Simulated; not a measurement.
Crystal: TiTe.

```
CELL_PARAMETERS angstrom
3.63109 0.00000 0.00000
0.00000 3.63109 0.00000
0.00000 0.00000 3.63109
ATOMIC_POSITIONS crystal
Ti 0.00000 0.00000 0.00000
Te 0.50000 0.50000 0.50000
```

The cell comes from a database or a generator and needn't be the stable form of this composition.

Base run:

* Program: an electronic-structure code
* Functional: PBE
* Potentials or basis: all-electron LAPW, scalar-relativistic
* Cutoff: 183 eV (chosen from the basis error)
* Basis error allowed: 0.001 eV/atom
* k mesh: 5 × 5 × 5
* Occupations: gaussian, width 0.05 eV
* Spin: collinear spin, ferromagnetic start
* Starting moments: [1.0, 0.0] μB
* Hubbard terms: Ti d U = 3 eV

Its results: pressure 2.9 GPa; site moments Ti +1.88; Te -0.07 μB.

Task: The run is repeated on the same cell with these changes: hubbard terms from Ti d U = 3 eV to Ti d U = 6 eV; fixed moment from none to 1 μB. What comes out?

Result: Pressure 7.8 GPa; site moments Ti +1.52; Te -0.45 μB.

Caveats: U is the effective U less J, on atomic orbitals that reach past the spheres; the U is typed as a test and isn't derived for this compound; the k mesh is thin for a metal, which can move the energy by tens of meV per atom (some runs); the total moment is fixed, so each spin has its own Fermi level (some runs).

Time and hardware: of two timed runs behind this (PBE+U single point; inputs of 2 atoms), the shorter took 33 s of wall time and the longer 34 s, on one thread of Arm Neoverse V2. Launch command: `dft run input.yaml --threads 1 --pin off --max-ram 3072MiB --backend cpu --events-out ev --progress --plain --runs-dir out`. The hosts were shared, and the program was a development build.
